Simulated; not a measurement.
How far is this SnSeS from the hull?

Theory: DFT PBE, scalar-relativistic, plane waves, PAW. All cells share a 420 eV cutoff and Γ-centred k meshes spaced at most about 0.3 Å⁻¹ (2π included). No spin polarisation.

Formation energies are uncorrected and refer to the elements' standard structures at the same level. The references include grey tin.

All energies are static (0 K, no zero-point motion). No dispersion correction is applied, so the spacing and binding between layers, chains or molecules are poorly described (SnSeS P3m1, SnS2 P-3m1, SnSe2 P-3m1). The reference forms of S and Se are held partly by dispersion forces, which this level lacks.

The competitors are the elements and 7 reference phases of this chemical system (from databases or known types: Sn2S3, Sn2SeS, SnS, SnS2, SnSe, SnSe2, SnSeS), relaxed at the same level; other known phases may be missing.

The candidate was reached from: a cell proposed by chemical analogy.

```xyz
3
Lattice="3.7877 0.0000 0.0000 -1.8939 3.2803 0.0000 0.0000 0.0000 6.9523" Properties=species:S:1:pos:R:3 pbc="T T T"
Sn    0.0000    0.0000    6.9168
Se    1.8939    1.0934    5.3052
S     0.0000    2.1869    1.4255
```

The lowest competing mixture at this composition:

```
phase      space group             source  share of atoms  ΔE_f (eV/atom)
 SnS2  P-3m1 (No. 164)  Materials Project          0.5000          -0.385
SnSe2  P-3m1 (No. 164)                COD          0.5000          -0.342
```

Task: What are the hull's energy here, the candidate's formation energy and its margin?

Result: The hull lies at -0.364 eV/atom, the weighted sum of the last column. The candidate has -0.350 eV/atom, which is 14 meV/atom above it (13 meV/atom from unrounded values). The same end was reached from a Materials Project cell. Such a margin is small enough for a metastable phase. Checks: no imaginary mode on a 2×2×1 q mesh.
